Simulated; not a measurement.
# AlP: response at fixed volumes

Aim: for AlP, find the volume at zero pressure and see how it responds at chosen volumes.

Computed with an electronic-structure code (DFT PBEsol, scalar-relativistic, plane waves, PAW, unless a step's input says otherwise).

## Step 1: Starting point

Symmetry: F-43m, No. 216, cubic system. Conventional cell: a = 5.348 Å, b = 5.348 Å, c = 5.348 Å, α = 90.00°, β = 90.00°, γ = 90.00°. Around Al (site symmetry -43m) lie 4 P at 2.32 Å. P (site symmetry -43m) is surrounded by 4 Al at 2.32 Å.

Structure file:

```xyz
2
Lattice="0.0000 2.6739 2.6739 2.6739 0.0000 2.6739 2.6739 2.6739 0.0000" Properties=species:S:1:pos:R:3 pbc="T T T"
Al    0.0000    0.0000    0.0000
P     1.3370    1.3370    1.3370
```

The cell was made up by rule, so the compound may not exist in this form.

This is a trial structure, the zincblende prototype, and another one may lie lower.

## Step 2: Seeking zero pressure, try 1

input.yaml reads:

```yaml
crystal:
  lattice:
    - [0.0, 2.6739400367, 2.6739400367]
    - [2.6739400367, 0.0, 2.6739400367]
    - [2.6739400367, 2.6739400367, 0.0]
  atoms:
    - { symbol: Al, position: [0.0, 0.0, 0.0] }
    - { symbol: P, position: [0.25, 0.25, 0.25] }
basis:
  ecutwfc: 420
kpoints:
  mp_grid: { grid: [6, 6, 6] }
hamiltonian:
  xc: pbesol
scf:
  occupations: { method: gaussian, width: 0.05 }
output:
  forces: true
  stress: true
  eigenvalues: true
```

Command:

```console
> dft run input.yaml --threads 1 --pin off --max-ram 1228MiB --backend cpu --events-out ev --progress --plain --runs-dir out
```

Standard output:

```text
[... 32 lines left out ...]
SCF 1 converged in 6 iterations: F = -1265.671555 eV  dr2 = 2.96e-10
SCF converged after 6 iterations
Free energy (F): -1265.671555 eV
Harris-Foulkes:  -1265.671555 eV  (|F-HF|=1.84e-10)
Internal energy: -1265.671555 eV  (E = F + TS)
E sigma→0 (E₀):  -1265.671555 eV
Fermi energy:    6.268983 eV
--- Per-component energies (eV) ---
  E_band       = 7.983883
  E_kinetic    = 95.820984
  E_local      = -77.563620  (includes V_loc(G=0)·N_el)
  E_nonlocal   = 45.553915
  E_hartree    = 23.498392
  E_xc         = -101.450748
  E_vxc        = -91.163164  (∫ρ·V_xc dr)
  E_paw        = -1009.338877  (= ΣΔE_a)
  E_vpaw       = -11.660885  (= ΣTr[D̂ρ^β])
  E_aug_tail   = 0.000001  (compensation charges beyond the density's cutoff)
  E_ewald      = -242.256836
  E_core_change = 0.065235  (= ΣΔE_core)
  E_smearing   = -0.000000  (= −TS)
  E_closure    = 0.000000  (closes the sum)
  Σ components = -1265.671555   (vs F -1265.671555, Δ=0.00e0)
--- Forces (eV/Å), atoms counted from 1 ---
  atom   1  Al     0.00000000    -0.00000000    -0.00000000
  atom   2  P     -0.00000000     0.00000000    -0.00000000
  max |Σ_I F_I| component: 7.40e-17 eV/Å
--- Stress (GPa, compression-positive) ---
        6.850029      -0.000000       0.000000
        0.000000       6.850029       0.000000
        0.000000       0.000000       6.850029
  P = ⅓ Tr σ = 6.8500 GPa (68.500 kbar)
--- Band table (eV; the first three rows and the last of 16) ---
  k-point 0: bands = ["-6.2786", "5.6149", "5.6149", "5.6149", "9.3404", "10.1990", "10.1990", "10.1990"]
  k-point 1: bands = ["-5.9512", "3.6697", "5.3565", "5.3565", "9.4354", "10.6554", "10.6554", "11.5572"]
  k-point 2: bands = ["-5.0870", "1.0480", "4.9668", "4.9668", "8.8150", "10.6326", "10.6326", "13.7236"]
  k-point 15: bands = ["-3.6414", "0.3632", "2.4557", "2.7084", "8.7930", "9.9207", "13.4187", "13.8042"]
```

Run time: 4.1 s. Hardware: 1 thread of Intel Xeon Platinum 8259CL at 2.50GHz (Skylake/Cascade Lake), shared host; peak memory 0.33 GiB.

## Step 3: Seeking zero pressure, try 2

input.yaml, as its differences from that of step 2:

```diff
@@ -2,5 +2,5 @@
   lattice:
-    - [0.0, 2.6739400367, 2.6739400367]
-    - [2.6739400367, 0.0, 2.6739400367]
-    - [2.6739400367, 2.6739400367, 0.0]
+    - [0.0, 2.7238808449, 2.7238808449]
+    - [2.7238808449, 0.0, 2.7238808449]
+    - [2.7238808449, 2.7238808449, 0.0]
   atoms:
```

Command:

```console
> dft run input.yaml --threads 1 --pin off --max-ram 1228MiB --backend cpu --events-out ev --progress --plain --runs-dir out
```

Standard output, shortened:

```text
[...]
SCF converged after 6 iterations
Free energy (F): -1265.724327 eV
[...]
E sigma→0 (E₀):  -1265.724327 eV
Fermi energy:    5.774268 eV
[...]
--- Forces (eV/Å), atoms counted from 1 ---
  atom   1  Al     0.00000000    -0.00000000    -0.00000000
  atom   2  P     -0.00000000     0.00000000    -0.00000000
[...]
--- Stress (GPa, compression-positive) ---
        1.155362       0.000000      -0.000000
       -0.000000       1.155362       0.000000
       -0.000000       0.000000       1.155362
  P = ⅓ Tr σ = 1.1554 GPa (11.554 kbar)
--- Band table (eV; the first three rows and the last of 16) ---
  k-point 0: bands = ["-6.4997", "5.0622", "5.0622", "5.0622", "8.3148", "9.5722", "9.5722", "9.5722"]
[...]
```

Run time: 1.1 s. Hardware: 1 thread of Intel Xeon Platinum 8259CL at 2.50GHz (Skylake/Cascade Lake), shared host; peak memory 0.33 GiB.

## Step 4: Seeking zero pressure, try 3

input.yaml, as its differences from that of step 3:

```diff
@@ -2,5 +2,5 @@
   lattice:
-    - [0.0, 2.7238808449, 2.7238808449]
-    - [2.7238808449, 0.0, 2.7238808449]
-    - [2.7238808449, 2.7238808449, 0.0]
+    - [0.0, 2.7358719504, 2.7358719504]
+    - [2.7358719504, 0.0, 2.7358719504]
+    - [2.7358719504, 2.7358719504, 0.0]
   atoms:
```

Command:

```console
> dft run input.yaml --threads 1 --pin off --max-ram 1228MiB --backend cpu --events-out ev --progress --plain --runs-dir out
```

Standard output, shortened:

```text
[...]
SCF converged after 6 iterations
Free energy (F): -1265.726194 eV
[...]
E sigma→0 (E₀):  -1265.726194 eV
Fermi energy:    5.660184 eV
[...]
--- Forces (eV/Å), atoms counted from 1 ---
  atom   1  Al     0.00000000    -0.00000000    -0.00000000
  atom   2  P     -0.00000000    -0.00000000    -0.00000000
[...]
--- Stress (GPa, compression-positive) ---
       -0.022180       0.000000      -0.000000
        0.000000      -0.022180       0.000000
       -0.000000       0.000000      -0.022180
  P = ⅓ Tr σ = -0.0222 GPa (-0.222 kbar)
--- Band table (eV; the first three rows and the last of 16) ---
  k-point 0: bands = ["-6.5507", "4.9352", "4.9352", "4.9352", "8.0769", "9.4270", "9.4270", "9.4270"]
[...]
```

Wall time 1.1 s (1 thread of Intel Xeon Platinum 8259CL at 2.50GHz (Skylake/Cascade Lake), shared host); peak memory 0.33 GiB.

Symmetry fixes shape and atoms, so only the volume is sought, on a coarse mesh:

| try | volume (Å³/atom) | pressure (GPa) |
| --- | --- | --- |
| 1 | 19.119 | 6.85 |
| 2 | 20.210 | 1.16 |
| 3 | 20.478 | -0.02 |

## Step 5: Single point at 0.966 V0

input.yaml reads:

```yaml
crystal:
  lattice:
    - [0.0, 2.7045, 2.7045]
    - [2.7045, 0.0, 2.7045]
    - [2.7045, 2.7045, 0.0]
  atoms:
    - { symbol: Al, position: [0.0, 0.0, 0.0] }
    - { symbol: P, position: [0.25, 0.25, 0.25] }
basis:
  ecutwfc: 420
kpoints:
  mp_grid: { grid: [10, 10, 10] }
hamiltonian:
  xc: pbesol
scf:
  occupations: { method: gaussian, width: 0.02 }
output:
  forces: true
  stress: true
  eigenvalues: true
```

Command:

```console
> dft run input.yaml --threads 1 --pin off --max-ram 1228MiB --backend cpu --events-out ev --progress --plain --runs-dir out
```

Standard output, shortened:

```text
Warning: RAYON_NUM_THREADS=1 ignored (pool sized by the plan → 1); use --threads N
[...]
Pseudopotentials: kind: paw
Pseudopotential: Al, paw, valence charge 3, recommended cutoff 420 eV (normal), Al.paw
Pseudopotential: P, paw, valence charge 5, recommended cutoff 420 eV (normal), P.paw
Functional definition: PBEsol
[...]
Crystal: 2 atoms, lattice volume = 39.563 Å³
Basis set: ecut = 420 eV, 749 PW (Γ), exchange–correlation on 54×54×54 points (8 copies of the dense FFT grid, shifted against one another)
Bands: 8, of which v1, the nominal top of the filled ones, is band 4 counted from 1 (3 counted from 0)
Symmetry: 24 space group operations
Space group: F-43m (ITA 216), of the structure as read, at distance tolerance 3.4e-5 Å
k-points: 47 of 1000 (time reversal used)
[...]
SCF iter   1: F=—  HF=-1265.724736 eV  |F-HF|=—  |Δ(HF+E_count)|=         —  Δρ=3.53e-3  dr2=8.56e-3  ethr=1.77e-3  ⟨swp⟩=6.5  Hψ=3648  notcnv=0
[...]
SCF iter   6: F=-1265.722365 eV  HF=-1265.722365 eV  |F-HF|=2.82e-11  |Δ(HF+E_count)|=   3.85e-9  Δρ=4.90e-7  dr2=7.25e-11  ethr=5.35e-11  ⟨swp⟩=3.3  Hψ=2043  notcnv=0
[...]
SCF converged after 6 iterations
Free energy (F): -1265.722365 eV
[...]
E sigma→0 (E₀):  -1265.722365 eV
Fermi energy:    5.958829 eV
[...]
--- Forces (eV/Å), atoms counted from 1 ---
  atom   1  Al     0.00000000    -0.00000000     0.00000000
  atom   2  P     -0.00000000     0.00000000     0.00000000
[...]
--- Stress (GPa, compression-positive) ---
        3.157032      -0.000000      -0.000000
        0.000000       3.157032       0.000000
        0.000000       0.000000       3.157032
  P = ⅓ Tr σ = 3.1570 GPa (31.570 kbar)
--- Band table (eV; the first three rows and the last of 47) ---
  k-point 0: bands = ["-6.4203", "5.2663", "5.2663", "5.2663", "8.7015", "9.8090", "9.8090", "9.8090"]
[...]
```

Run time: 2.2 s. Hardware: 1 thread of Intel Xeon Platinum 8259CL at 2.50GHz (Skylake/Cascade Lake), shared host; peak memory 0.36 GiB.

## Step 6: Phonons at Γ at 0.966 V0

input.yaml, as its differences from that of step 5:

```diff
@@ -15,6 +15,9 @@
 scf:
-  occupations: { method: gaussian, width: 0.02 }
+  occupations: { method: fixed }
 output:
-  forces: true
-  stress: true
   eigenvalues: true
+phonons:
+  method: dfpt
+  dielectric: true
+  rigid_motions: translations
+  eigenvectors: true
```

Command:

```console
> dft run input.yaml --threads 1 --pin off --max-ram 1228MiB --backend cpu --events-out ev --progress --plain --runs-dir out
```

Standard output:

```text
Warning: RAYON_NUM_THREADS=1 ignored (pool sized by the plan → 1); use --threads N
Engine: dft, x86_64-unknown-linux-gnu
[... 4 set-up lines as earlier in the session ...]
  exchange = pbesol_x
  correlation = pbesol_c
Crystal: 2 atoms, lattice volume = 39.563 Å³
Basis set: ecut = 420 eV, 749 PW (Γ), exchange–correlation on 54×54×54 points (8 copies of the dense FFT grid, shifted against one another)
Bands: 8, of which v1, the nominal top of the filled ones, is band 4 counted from 1 (3 counted from 0)
[... 1 set-up line as earlier in the session ...]
k-points: 171 of 1000 (irreducible under 4 space group operations, time reversal used)
Non-local potential: Al, projectors of the file, l = 0: 2, l = 1: 2, l = 2: 1
Non-local potential: P, projectors of the file, l = 0: 2, l = 1: 2, l = 2: 2
PAW form: soft (Blöchl's): semilocal exchange-correlation on the pseudo side does not see the compensation charge
PAW frozen core: Al, regenerated for the run's functional, and the local potential with it (the file was generated under x = pbe(κ = 0.804, μ = 0.2195149727645171), c = pbe(β = 0.06672455060314922))
PAW frozen core: P, regenerated for the run's functional, and the local potential with it (the file was generated under x = pbe(κ = 0.804, μ = 0.2195149727645171), c = pbe(β = 0.06672455060314922))
PAW one-centre angular grid: Al, 110 points (default); XC on 64 Gauss nodes
PAW one-centre angular grid: P, 110 points (default); XC on 64 Gauss nodes
Initial density: superposition of atomic densities (neutral atoms: chi_scale 0, normalization atom), corrected by the library's trained network
Initial wavefunctions: pseudopotential atomic-orbital guess
Functional: x = pbesol(κ = 0.804, μ = 0.12345679012345678), c = pbesol(β = 0.046)
SCF iter   1: F=—  HF=-1265.724778 eV  |F-HF|=—  |Δ(HF+E_count)|=         —  Δρ=3.52e-3  dr2=8.55e-3  ethr=1.77e-3  ⟨swp⟩=5.3  Hψ=10009  notcnv=0  defer=320
preconditioner: auto → none  [insulator: Δε(μ)=1.329 eV  Ē_g=10.028 eV  n_scr=8 (ndim 8)  ℏωp=16.7 eV  f_vac=0.000  ε∞_Penn≈3.8]
SCF iter   2: F=—  HF=-1265.722334 eV  |F-HF|=—  |Δ(HF+E_count)|=   2.44e-3  Δρ=1.03e-3  dr2=4.09e-4  ethr=1.07e-4  ⟨swp⟩=2.9  Hψ=3583  notcnv=0  defer=330
SCF iter   3: F=—  HF=-1265.722352 eV  |F-HF|=—  |Δ(HF+E_count)|=   1.79e-5  Δρ=3.86e-4  dr2=5.19e-5  ethr=5.11e-6  ⟨swp⟩=2.6  Hψ=1920  notcnv=0  defer=335
SCF iter   4: F=—  HF=-1265.722364 eV  |F-HF|=—  |Δ(HF+E_count)|=   1.27e-5  Δρ=5.01e-5  dr2=5.54e-7  ethr=6.49e-7  ⟨swp⟩=2.2  Hψ=1938  notcnv=0  defer=313
SCF iter   5: F=—  HF=-1265.722365 eV  |F-HF|=—  |Δ(HF+E_count)|=   3.80e-7  Δρ=3.53e-6  dr2=2.93e-9  ethr=6.92e-9  ⟨swp⟩=2.4  Hψ=2005  notcnv=0  defer=298
SCF iter   6: F=-1265.722365 eV  HF=-1265.722365 eV  |F-HF|=9.55e-12  |Δ(HF+E_count)|=   3.41e-9  Δρ=2.92e-7  dr2=3.58e-11  ethr=1.25e-12  ⟨swp⟩=11.8  Hψ=11706  notcnv=0
SCF 1 converged in 6 iterations: F = -1265.722365 eV  dr2 = 3.58e-11
NSCF: frozen V_eff on 2 k-points
DFPT response loops at Γ: preconditioner auto → none (the input reference at scf.mixing.eps_inf says where Resta's filter doesn't serve); β = 0.50; Broyden in place of MSR1
── the response to a field inside a basis, on 10×10×10 k-points: an SCF that follows is theirs, and a resumed run solves both again ──
Bands: 5, of which v1, the nominal top of the filled ones, is band 4 counted from 1 (3 counted from 0)
k-points: 110 of 1000 (irreducible under 6 space group operations, time reversal used)
Initial density: handed on by an earlier stage of this run
Initial wavefunctions: pseudopotential atomic-orbital guess (no wavefunctions were taken with the density)
Eigensolver: Dense (110 Hₖ)
SCF iter   1: F=—  HF=-1265.722187 eV  |F-HF|=—  |Δ(HF+E_count)|=         —  Δρ=5.91e-5  dr2=2.14e-7  ethr=1.00e-1
preconditioner: auto → none  [insulator: Δε(μ)=1.527 eV  Ē_g=7.846 eV  n_scr=8 (ndim 8)  ℏωp=16.7 eV  f_vac=0.000  ε∞_Penn≈5.5]
SCF iter   2: F=-1265.722188 eV  HF=-1265.722188 eV  |F-HF|=1.56e-7  |Δ(HF+E_count)|=   4.36e-7  Δρ=3.04e-5  dr2=5.18e-8  ethr=2.67e-9
SCF 1 converged in 2 iterations: F = -1265.722188 eV  dr2 = 5.18e-8
DFPT response loops at Γ: mixed as the last ones told, above
SCF converged after 6 iterations
Free energy (F): -1265.722365 eV
Harris-Foulkes:  -1265.722365 eV  (|F-HF|=9.55e-12)
Internal energy: -1265.722365 eV  (E = F + TS)
E sigma→0 (E₀):  -1265.722365 eV
Fermi energy:    5.266257 eV
--- Per-component energies (eV) ---
  E_band       = 5.880692
  E_kinetic    = 94.603749
  E_local      = -79.992574  (includes V_loc(G=0)·N_el)
  E_nonlocal   = 45.194732
  E_hartree    = 24.072818
  E_xc         = -100.948616
  E_vxc        = -90.528833  (∫ρ·V_xc dr)
  E_paw        = -1009.198295  (= ΣΔE_a)
  E_vpaw       = -11.541977  (= ΣTr[D̂ρ^β])
  E_aug_tail   = 0.000001  (compensation charges beyond the density's cutoff)
  E_ewald      = -239.519414
  E_core_change = 0.065235  (= ΣΔE_core)
  E_smearing   = -0.000000  (= −TS)
  E_closure    = -0.000000  (closes the sum)
  Σ components = -1265.722365   (vs F -1265.722365, Δ=0.00e0)
--- Band table (eV; the first three rows and the last of 171) ---
  k-point 0: bands = ["-6.4203", "5.2663", "5.2663", "5.2663", "8.7015", "9.8090", "9.8090", "9.8090"]
  k-point 1: bands = ["-6.3053", "4.3911", "5.1639", "5.1639", "9.0598", "10.0081", "10.0081", "10.1207"]
  k-point 2: bands = ["-5.9719", "2.8082", "4.9330", "4.9330", "8.8164", "10.3458", "10.3458", "11.5234"]
  k-point 170: bands = ["-3.9921", "0.2480", "1.8269", "2.7556", "9.3477", "10.6649", "11.6667", "12.3985"]
--- Phonons (Γ-DFPT): 2 representative perturbations + reference, on 171 of 1000 k-points (Σ response iterations 6) ---
  k mesh reduced under 4 symmetry operations, with k and −k counted as one. Each operation leaves every solved perturbation unchanged. A smaller set is not considered because the run solves the response to a homogeneous field
  ASR residual: 1.221e-4 → 0.000e0 eV/Å²; symmetrization residual: 3.826e-7 eV/Å²
  ASR residual per site (eV/Å²): 2.07e-5 1.22e-4
  Γ frequencies (cm⁻¹): 0.00 0.00 0.00 452.23 452.23 452.23
  ε∞ (high-frequency dielectric tensor):
        8.266724     0.000000    -0.000000
        0.000000     8.266724     0.000000
       -0.000000     0.000000     8.266724
  ε⁰ (static dielectric tensor: ions relaxed, cell fixed):
       10.333119    -0.000000    -0.000000
       -0.000000    10.333119     0.000000
       -0.000000     0.000000    10.333119
  ε⁰ − ε∞ (ionic part):
        2.066394    -0.000000     0.000000
       -0.000000     2.066394     0.000000
        0.000000     0.000000     2.066394
  softest optical mode at Γ: 452.23 cm⁻¹; the repairs (sum rule, projections) moved no ω² at Γ by more than (1.05 cm⁻¹)²
  Born effective charges Z* (e; rows j = field, columns β = displacement):
    site 0:
         2.21353   -0.00000   -0.00000
        -0.00000    2.21353    0.00000
         0.00000   -0.00000    2.21353
    site 1:
        -2.21353    0.00000    0.00000
         0.00000   -2.21353   -0.00000
        -0.00000    0.00000   -2.21353
  Z* charge neutrality: 3.821e-5 e pre-enforcement
  solved inside a basis spanned on kpoints, on 10×10×10 k-points, its susceptibility summed on 14×14×14: ε∞ is read to err by 2.2e-2, Z* by 7.2e-3 e (field_mesh: kpoints solves on kpoints); Z* is corrected for what the basis lacks
  optical modes at Γ without the LO–TO term, one row a degenerate level:
      ω (cm⁻¹)  modes    IR ((D/Å)²/amu)
        452.23      3            23.5172
  optical modes at Γ + LO–TO along q̂ = [1.0000, 0.0000, 0.0000]:
      ω (cm⁻¹)  modes    IR ((D/Å)²/amu)
        452.23      2            15.6781
        505.60      1             7.8391
  optical modes at Γ + LO–TO along q̂ = [0.0000, 1.0000, 0.0000]:
      ω (cm⁻¹)  modes    IR ((D/Å)²/amu)
        452.23      2            15.6781
        505.60      1             7.8391
  optical modes at Γ + LO–TO along q̂ = [0.0000, 0.0000, 1.0000]:
      ω (cm⁻¹)  modes    IR ((D/Å)²/amu)
        452.23      2            15.6781
        505.60      1             7.8391
```

Run time: 41 s. Hardware: 1 thread of Intel Xeon Platinum 8259CL at 2.50GHz (Skylake/Cascade Lake), shared host; peak memory 0.57 GiB.

Optical levels at the zone centre, without the three acoustic modes and without the macroscopic field of LO modes (i: imaginary):

```
cm⁻¹  modes  IR intensity ((D/Å)²/amu)
 452      3                      23.52
```

Displacements in the lowest optical mode (452 cm⁻¹), eigenvector over the root of the mass, scaled so that the longest move is 1. It is one member of a degenerate level, so its direction within the level is arbitrary.

```
atom     x      y      z
 Al1  0.00  -1.00   0.06
  P2  0.00   0.87  -0.05
```

Born effective charges (e), diagonal parts, one row a distinct site:

```
atom   Z*xx   Z*yy   Z*zz   mean
 Al1   2.21   2.21   2.21   2.21
  P2  -2.21  -2.21  -2.21  -2.21
```

Each polar mode adds Δε = (4.92064×10⁷/V)·S/ν² along x (S its oscillator strength in e²/amu, ν in cm⁻¹, V = 39.56 Å³):

```
ν (cm⁻¹)    S_xx    Δε
   452.2  0.3398  2.07
```

The sum is 2.07; with ε∞,xx = 8.27 that makes 10.33, and the run's static tensor has 10.33.

For a wave vector along x the longitudinal modes lie at 506 cm⁻¹. The Lyddane–Sachs–Teller product Π(ν_LO/ν_TO)² = 1.25 matches ε0/ε∞ = 1.25.

## Step 7: Single point at 1.024 V0

input.yaml reads:

```yaml
crystal:
  lattice:
    - [0.0, 2.7576, 2.7576]
    - [2.7576, 0.0, 2.7576]
    - [2.7576, 2.7576, 0.0]
  atoms:
    - { symbol: Al, position: [0.0, 0.0, 0.0] }
    - { symbol: P, position: [0.25, 0.25, 0.25] }
basis:
  ecutwfc: 420
kpoints:
  mp_grid: { grid: [8, 8, 8] }
hamiltonian:
  xc: pbesol
scf:
  occupations: { method: gaussian, width: 0.02 }
output:
  forces: true
  stress: true
  eigenvalues: true
```

Command:

```console
> dft run input.yaml --threads 1 --pin off --max-ram 1228MiB --backend cpu --events-out ev --progress --plain --runs-dir out
```

Standard output, shortened:

```text
Warning: RAYON_NUM_THREADS=1 ignored (pool sized by the plan → 1); use --threads N
[...]
[... 4 set-up lines as earlier in the session ...]
[...]
Crystal: 2 atoms, lattice volume = 41.940 Å³
Basis set: ecut = 420 eV, 869 PW (Γ), exchange–correlation on 54×54×54 points (8 copies of the dense FFT grid, shifted against one another)
Bands: 8, of which v1, the nominal top of the filled ones, is band 4 counted from 1 (3 counted from 0)
[... 1 set-up line as earlier in the session ...]
Space group: F-43m (ITA 216), of the structure as read, at distance tolerance 3.5e-5 Å
k-points: 29 of 512 (time reversal used)
[...]
SCF iter   1: F=—  HF=-1265.730748 eV  |F-HF|=—  |Δ(HF+E_count)|=         —  Δρ=3.66e-3  dr2=1.02e-2  ethr=1.77e-3  ⟨swp⟩=6.3  Hψ=2235  notcnv=0
[...]
SCF iter   6: F=-1265.727972 eV  HF=-1265.727972 eV  |F-HF|=2.30e-11  |Δ(HF+E_count)|=   3.60e-9  Δρ=5.17e-7  dr2=1.08e-10  ethr=5.71e-11  ⟨swp⟩=3.4  Hψ=1283  notcnv=0
[...]
SCF converged after 6 iterations
Free energy (F): -1265.727972 eV
[...]
E sigma→0 (E₀):  -1265.727972 eV
Fermi energy:    5.454896 eV
[...]
--- Forces (eV/Å), atoms counted from 1 ---
  atom   1  Al     0.00000000    -0.00000000    -0.00000000
  atom   2  P     -0.00000000     0.00000000     0.00000000
[...]
--- Stress (GPa, compression-positive) ---
       -2.017494       0.000000       0.000000
       -0.000000      -2.017494       0.000000
        0.000000       0.000000      -2.017494
  P = ⅓ Tr σ = -2.0175 GPa (-20.175 kbar)
--- Band table (eV; the first three rows and the last of 29) ---
  k-point 0: bands = ["-6.6454", "4.7055", "4.7055", "4.7055", "7.6509", "9.1678", "9.1678", "9.1678"]
[...]
```

Wall time 1.5 s (1 thread of Intel Xeon Platinum 8259CL at 2.50GHz (Skylake/Cascade Lake), shared host); peak memory 0.34 GiB.

(Continued in part 2 of 2.)
